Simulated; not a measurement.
input.yaml

```yaml
crystal:
  lattice:
    - [5.8328963941, 0.0, 0.0]
    - [-2.916448197, 5.0514364549, 0.0]
    - [0.0, 0.0, 3.6384410109]
  atoms:
    - { symbol: "Y", position: [0.0, 0.0, 0.0] }
    - { symbol: "Y", position: [0.3333333333, 0.6666666667, 0.5] }
    - { symbol: "Y", position: [0.6666666667, 0.3333333333, 0.5] }
hamiltonian:
  xc: r2scan
  pseudopotentials:
    kind: paw
    paw:
      "Y": "pseudopotentials/Y.paw"
basis:
  ecutwfc: 500
  fft_grid_basis: typed
kpoints:
  mp_grid: { grid: [7, 7, 10], shift: [0, 0, 0] }
magnetization:
  spin_polarized: false
scf:
  occupations: { method: fermi_dirac, width: 0.1 }
  lower_state_search: "off"
output:
  stress: true
```

and its output:

```
Engine: dft, x86_64-unknown-linux-gnu
Pseudopotentials: kind: paw
Pseudopotential: Y, paw, valence charge 11, recommended cutoff 500 eV (meta_gga) 
Functional definition: r2SCAN
  parameter k0 = 0.174
  parameter k1 = 0.065
  parameter a1 = 4.9479
  exchange = r2scan_x(k0 = k0, k1 = k1, a1 = a1)
  correlation = r2scan_c
Crystal: 3 atoms, lattice volume = 107.205 Å³
Basis set: ecut = 500 eV, 2749 PW (Γ), exchange–correlation on 180×180×108 points (64 copies of the dense FFT grid, shifted against one another)
Bands: 21, of which v1, the nominal top of the filled ones, is band 17 counted from 1 (16 counted from 0)
Symmetry: 24 space group operations
Space group: P6/mmm (ITA 191), of the structure as read, at distance tolerance 4.8e-5 Å
k-points: 48 of 490
Non-local potential: Y, projectors of the file, l = 0: 3, l = 1: 2, l = 2: 2, l = 3: 1
PAW form: soft (Blöchl's): semilocal exchange-correlation on the pseudo side does not see the compensation charge
PAW frozen core: Y, regenerated for the run's functional (the file was generated under x = pbe(κ = 0.804, μ = 0.2195149727645171), c = pbe(β = 0.06672455060314922))
PAW one-centre angular grid: Y, 590 points (default); XC on 160 Gauss nodes
Initial density: superposition of atomic densities (neutral atoms: chi_scale 0, normalization atom), corrected by the library's trained network
Initial wavefunctions: pseudopotential atomic-orbital guess
Functional: x = r2scan, c = r2scan; τ floored in thin density (d = 2e-4 eV/Å³)
SCF iter   1: F=-11578.976472 eV  HF=-11578.933352 eV  |F-HF|=4.31e-2  |Δ(HF+E_count)|=         —  Δρ=5.89e-3  dr2=4.59e-2  dr2_τ=5.24e-3  ethr=1.77e-3  ⟨swp⟩=4.5  Hψ=4270  notcnv=0
SCF iter   2: F=-11578.989883 eV  HF=-11578.994341 eV  |F-HF|=4.46e-3  |Δ(HF+E_count)|=   6.10e-2  Δρ=3.97e-3  dr2=2.25e-2  dr2_τ=3.55e-4  ethr=1.39e-4  ⟨swp⟩=2.8  Hψ=2440  notcnv=0
SCF iter   3: F=-11578.995004 eV  HF=-11578.995373 eV  |F-HF|=3.69e-4  |Δ(HF+E_count)|=   1.03e-3  Δρ=7.88e-4  dr2=9.79e-4  dr2_τ=8.98e-5  ethr=6.80e-5  ⟨swp⟩=2.0  Hψ=1919  notcnv=0
SCF iter   4: F=-11578.995534 eV  HF=-11578.995554 eV  |F-HF|=1.94e-5  |Δ(HF+E_count)|=   1.81e-4  Δρ=2.82e-4  dr2=1.29e-4  dr2_τ=1.65e-5  ethr=2.97e-6  ⟨swp⟩=2.0  Hψ=1470  notcnv=0
SCF iter   5: F=-11578.995558 eV  HF=-11578.995557 eV  |F-HF|=7.54e-7  |Δ(HF+E_count)|=   3.43e-6  Δρ=8.74e-5  dr2=1.13e-5  dr2_τ=4.77e-7  ethr=3.92e-7  ⟨swp⟩=2.1  Hψ=1475  notcnv=0
SCF iter   6: F=-11578.995559 eV  HF=-11578.995559 eV  |F-HF|=9.17e-8  |Δ(HF+E_count)|=   1.88e-6  Δρ=1.69e-5  dr2=3.79e-7  dr2_τ=1.69e-8  ethr=3.42e-8  ⟨swp⟩=2.4  Hψ=1695  notcnv=0
SCF iter   7: F=-11578.995559 eV  HF=-11578.995559 eV  |F-HF|=2.34e-9  |Δ(HF+E_count)|=   1.44e-7  Δρ=1.91e-6  dr2=4.01e-9  dr2_τ=3.24e-10  ethr=3.03e-10  ⟨swp⟩=4.0  Hψ=3417  notcnv=0
SCF 1 converged in 7 iterations: F = -11578.995559 eV  dr2 = 4.01e-9
SCF converged after 7 iterations
Free energy (F): -11578.995559 eV
Harris-Foulkes:  -11578.995559 eV  (|F-HF|=2.34e-9)
Internal energy: -11578.806993 eV  (E = F + TS)
E sigma→0 (E₀):  -11578.901276 eV
Entropy (-TS):   -0.188566 eV (-62.855 meV/atom)
Fermi energy:    8.411364 eV
--- Per-component energies (eV) ---
  E_band       = -426.778873
  E_kinetic    = 907.176614
  E_local      = -1934.584139  (includes V_loc(G=0)·N_el)
  E_nonlocal   = 148.969741
  E_hartree    = 612.263804
  E_xc         = -500.129214
  E_vxc        = -660.535992  (∫ρ·V_xc dr)
  E_paw        = -8524.693999  (= ΣΔE_a)
  E_vpaw       = -148.480324  (= ΣTr[D̂ρ^β])
  E_aug_tail   = 0.000009  (compensation charges beyond the density's cutoff)
  E_vtau       = 36.148078  (kinetic-family band-sum trace: ∫τ·v_τ [+ j·A + Jᵃ·Aᵃ] dr)
  E_ewald      = -2287.347950
  E_core_change = -0.461860  (= ΣΔE_core)
  E_smearing   = -0.188566  (= −TS)
  E_closure    = 0.000000  (closes the sum)
  Σ components = -11578.995559   (vs F -11578.995559, Δ=0.00e0)
--- Stress (GPa, compression-positive) ---
       -2.718086      -0.000000       0.000000
       -0.000000      -2.718086       0.000000
        0.000000       0.000000      -2.589895
  P = ⅓ Tr σ = -2.6754 GPa (-26.754 kbar)
```

Command:

```sh
dft run input.yaml --threads 1 --pin off --max-ram 3584MiB --backend cpu --events-out ev --progress --plain --runs-dir out
```

On 1 thread of Intel(R) Xeon(R) Platinum 8259CL CPU @ 2.50GHz (Skylake/Cascade Lake) (shared host) this took about 17 s of wall time and 17 s of CPU time.
